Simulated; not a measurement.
An input:

```yaml
crystal:
  lattice:
    - [0.0, 4.9839760885, 4.9839760885]
    - [4.9839760885, 0.0, 4.9839760885]
    - [4.9839760885, 4.9839760885, 0.0]
  atoms:
    - { symbol: K, position: [0.125, 0.125, 0.125] }
    - { symbol: K, position: [0.875, 0.875, 0.875] }
hamiltonian:
  xc: rpbe
  pseudopotentials:
    kind: paw
    paw:
      K: "pseudopotentials/K.paw"
basis:
  ecutwfc: 420
  fft_grid_basis: typed
kpoints:
  mp_grid: { grid: [9, 9, 9], shift: [0, 0, 0] }
magnetization:
  spin_polarized: false
scf:
  occupations: { method: fermi_dirac, width: 0.1 }
output:
  write_density: true
  write_potential: true
  elf: true
  volumetric_format: npy
```

Terminal output

```
Engine: dft, aarch64-unknown-linux-gnu
Pseudopotentials: kind: paw
Pseudopotential: K, paw, valence charge 9, recommended cutoff 420 eV (normal) 
Functional definition: RPBE
  parameter kappa = 0.804
  parameter beta = 0.06672455060314922
  exchange = rpbe_x(kappa = kappa, mu = beta*pi^2/3)
  correlation = pbe_c(beta = beta)
Crystal: 2 atoms, lattice volume = 247.604 Å³
Basis set: ecut = 420 eV, 4909 PW (Γ)
Bands: 13, of which v1, the nominal top of the filled ones, is band 9 counted from 1 (8 counted from 0)
Symmetry: 48 space group operations
Space group: Fd-3m (ITA 227), of the structure as read, at distance tolerance 6.3e-5 Å
k-points: 35 of 729
Non-local potential: K, projectors of the file, l = 0: 3, l = 1: 2, l = 2: 2
PAW form: soft (Blöchl's): semilocal exchange-correlation on the pseudo side does not see the compensation charge
PAW frozen core: K, regenerated for the run's functional, and the local potential with it (the file was generated under x = pbe(κ = 0.804, μ = 0.2195149727645171), c = pbe(β = 0.06672455060314922))
PAW one-centre angular grid: K, 110 points (default); XC on 64 Gauss nodes
Initial density: superposition of atomic densities (neutral atoms: chi_scale 0, normalization atom), corrected by the library's trained network
Initial wavefunctions: pseudopotential atomic-orbital guess
Functional: x = rpbe, c = pbe(β = 0.06672455060314922)
SCF iter   1: F=—  HF=-3083.604423 eV  |F-HF|=—  |Δ(HF+E_count)|=         —  Δρ=1.48e-3  dr2=1.18e-2  ethr=1.77e-3  ⟨swp⟩=6.0  Hψ=2922  notcnv=0
SCF iter   2: F=—  HF=-3083.608505 eV  |F-HF|=—  |Δ(HF+E_count)|=   4.08e-3  Δρ=9.25e-4  dr2=8.69e-3  ethr=6.54e-5  ⟨swp⟩=1.2  Hψ=744  notcnv=0
SCF iter   3: F=—  HF=-3083.616644 eV  |F-HF|=—  |Δ(HF+E_count)|=   8.14e-3  Δρ=4.97e-4  dr2=4.46e-3  ethr=4.83e-5  ⟨swp⟩=2.0  Hψ=603  notcnv=0
SCF iter   4: F=—  HF=-3083.621257 eV  |F-HF|=—  |Δ(HF+E_count)|=   4.61e-3  Δρ=3.24e-4  dr2=1.79e-3  ethr=2.48e-5  ⟨swp⟩=2.0  Hψ=520  notcnv=0
SCF iter   5: F=—  HF=-3083.623939 eV  |F-HF|=—  |Δ(HF+E_count)|=   2.68e-3  Δρ=9.76e-5  dr2=4.88e-5  ethr=9.97e-6  ⟨swp⟩=2.5  Hψ=643  notcnv=0
SCF iter   6: F=—  HF=-3083.623972 eV  |F-HF|=—  |Δ(HF+E_count)|=   3.31e-5  Δρ=4.02e-5  dr2=2.00e-5  ethr=2.71e-7  ⟨swp⟩=2.7  Hψ=732  notcnv=0
SCF iter   7: F=—  HF=-3083.624017 eV  |F-HF|=—  |Δ(HF+E_count)|=   4.48e-5  Δρ=8.24e-6  dr2=3.39e-7  ethr=1.11e-7  ⟨swp⟩=2.1  Hψ=526  notcnv=0
SCF iter   8: F=-3083.624019 eV  HF=-3083.624019 eV  |F-HF|=2.59e-7  |Δ(HF+E_count)|=   1.33e-6  Δρ=3.33e-6  dr2=9.28e-8  ethr=5.56e-10  ⟨swp⟩=6.5  Hψ=1919  notcnv=0
SCF 1 converged in 8 iterations: F = -3083.624019 eV  dr2 = 9.28e-8
SCF converged after 8 iterations
Free energy (F): -3083.624019 eV
Harris-Foulkes:  -3083.624019 eV  (|F-HF|=2.59e-7)
Internal energy: -3083.567512 eV  (E = F + TS)
E sigma→0 (E₀):  -3083.595765 eV
Entropy (-TS):   -0.056507 eV (-28.254 meV/atom)
Fermi energy:    0.256644 eV
--- Per-component energies (eV) ---
  E_band       = -321.743358
  E_kinetic    = 503.537622
  E_local      = -1816.785394  (includes V_loc(G=0)·N_el)
  E_nonlocal   = 24.341094
  E_hartree    = 674.659744
  E_xc         = -268.222856
  E_vxc        = -325.576020  (∫ρ·V_xc dr)
  E_paw        = -1570.678408  (= ΣΔE_a)
  E_vpaw       = -56.584793  (= ΣTr[D̂ρ^β])
  E_aug_tail   = -0.000007  (compensation charges beyond the density's cutoff)
  E_ewald      = -630.320696
  E_core_change = -0.098611  (= ΣΔE_core)
  E_smearing   = -0.056507  (= −TS)
  E_closure    = -0.000000  (closes the sum)
  Σ components = -3083.624019   (vs F -3083.624019, Δ=0.00e0)
--- Band table (eV; the first three rows and the last of 35) ---
  k-point 0: bands = ["-32.4944", "-32.4867", "-15.9412", "-15.9412", "-15.9412", "-15.9006", "-15.9006", "-15.9006", "-1.2762", "2.5336", "2.5336", "2.5336", "2.8146"]
  k-point 1: bands = ["-32.4942", "-32.4869", "-15.9417", "-15.9417", "-15.9410", "-15.9009", "-15.9001", "-15.9001", "-1.2162", "2.1359", "2.4744", "2.4744", "2.8333"]
  k-point 2: bands = ["-32.4938", "-32.4874", "-15.9429", "-15.9429", "-15.9404", "-15.9017", "-15.8989", "-15.8989", "-1.0384", "1.4867", "2.4007", "2.4007", "2.7412"]
  k-point 34: bands = ["-32.4911", "-32.4901", "-15.9494", "-15.9485", "-15.9247", "-15.9176", "-15.8936", "-15.8927", "0.2002", "0.6477", "0.8999", "1.0880", "2.8798"]
```

Cost: the run behind this (2 atoms in its input) took 3 s of wall time on 2 threads of Arm Neoverse V1. The host was shared, and the program was a development build.
